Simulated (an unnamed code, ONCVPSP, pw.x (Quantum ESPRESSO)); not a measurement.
What a changed setting does to a pw.x run (bcc P)

Potential: optimised norm-conserving Vanderbilt (ONCV), ONCVPSP 4.0.1.1 (patched build), LDA (Perdew-Wang 92); core [Ne], reference 3s2 3p1; waves: 3s: rc 1.60 bohr, ncon 4, nbas 7, qcut 4.6 1/bohr, 2 projectors, debl 1.6 Ha; 3p: rc 1.55 bohr, ncon 5, nbas 9, qcut 5.3 1/bohr, 2 projectors, debl 3.7 Ha; d scattering state at 0.42 Ha: rc 1.75 bohr, ncon 3, nbas 6, qcut 6.6 1/bohr, 2 projectors, debl 0.4 Ha; local part: polynomial inside 1.40 bohr (lpopt 5, dvloc0 1 Ha); core correction: none. In the d channel the program set the typed energies aside and used 0.050, 0.450 Ha.

The reference run (k-mesh 15³, cutoffs 85/340 Ry, Fermi–Dirac 0.01 Ry, mixing_beta 0.4, conv_thr 1e-9, no spin) gives -1.36 GPa at 13.634 Å³/atom, where all-electron LAPW gives -0.50 GPa. This run, with its own iteration cap, changes degauss to 1e-05, a wrong or extreme entry chosen on purpose.

```
&control
  calculation='scf', prefix='x', pseudo_dir='./', outdir='./tmp', tstress=.true., disk_io='none'
/
&system
  ibrav=0, nat=1, ntyp=1, ecutwfc=85, ecutrho=340, nbnd=9,
  occupations='smearing', smearing='fd', degauss=1e-05
/
&electrons
  conv_thr=1e-09, mixing_beta=0.4, electron_maxstep=70
/
ATOMIC_SPECIES
P 1.0 P.UPF
CELL_PARAMETERS angstrom
  -1.50494663 1.50494663 1.50494663
  1.50494663 -1.50494663 1.50494663
  1.50494663 1.50494663 -1.50494663
ATOMIC_POSITIONS crystal
P 0.0000 0.0000 0.0000
K_POINTS automatic
15 15 15 0 0 0
```

```bash
pw.x < P.scf.in > P.scf.out
```

Task: How does the run end?

Result: It converges in 9 iterations; the free energy moves by +15.4 meV/atom and the pressure by +0.17 GPa. With next to no smearing the run approaches the zero-width result on this mesh, which converges more slowly with k-points.

```
Message from routine setup:
     using ibrav=0 with symmetry is DISCOURAGED, use correct ibrav instead
     lattice parameter (alat)  =       4.9258  a.u.
     unit-cell volume          =      92.0068 (a.u.)^3
     number of electrons       =         5.00
     number of Kohn-Sham states=            9
     kinetic-energy cutoff     =      85.0000  Ry
     charge density cutoff     =     340.0000  Ry
     scf convergence threshold =      1.0E-09
     Exchange-correlation= SLA  PW   NOGX NOGC
     number of k points=   120  Fermi-Dirac smearing, width (Ry)=  0.0000
     iteration #  1     ecut=    85.00 Ry     beta= 0.40
     total energy              =     -13.25870961 Ry
     estimated scf accuracy    <       0.18899794 Ry
     iteration #  2     ecut=    85.00 Ry     beta= 0.40
     total energy              =     -13.23711239 Ry
     estimated scf accuracy    <       0.04964144 Ry
     iteration #  3     ecut=    85.00 Ry     beta= 0.40
     total energy              =     -13.24151995 Ry
     estimated scf accuracy    <       0.00002727 Ry
     [... 3 iterations left out ...]
     iteration #  7     ecut=    85.00 Ry     beta= 0.40
     total energy              =     -13.24162810 Ry
     estimated scf accuracy    <          2.1E-09 Ry
     iteration #  8     ecut=    85.00 Ry     beta= 0.40
     total energy              =     -13.24162810 Ry
     estimated scf accuracy    <          2.7E-09 Ry
     iteration #  9     ecut=    85.00 Ry     beta= 0.40
     the Fermi energy is    11.7607 ev
!    total energy              =     -13.24162810 Ry
     estimated scf accuracy    <          1.5E-11 Ry
     smearing contrib. (-TS)   =      -0.00000002 Ry
     The total energy is F=E-TS. E is the sum of the following terms:
     one-electron contribution =       5.95960132 Ry
     hartree contribution      =       0.19593466 Ry
     xc contribution           =      -3.40158515 Ry
     ewald contribution        =     -15.99557891 Ry
     convergence has been achieved in   9 iterations
          total   stress  (Ry/bohr**3)                   (kbar)     P=      -11.91
     Message from routine punch:
     Nothing written, as per user request (disk_io='none')
```

The run took about 9.4 s on one core of a shared host (Intel(R) Xeon(R) 6975P-C, 192 threads, 378 GiB, load 42).

The version of Quantum ESPRESSO was 7.5.
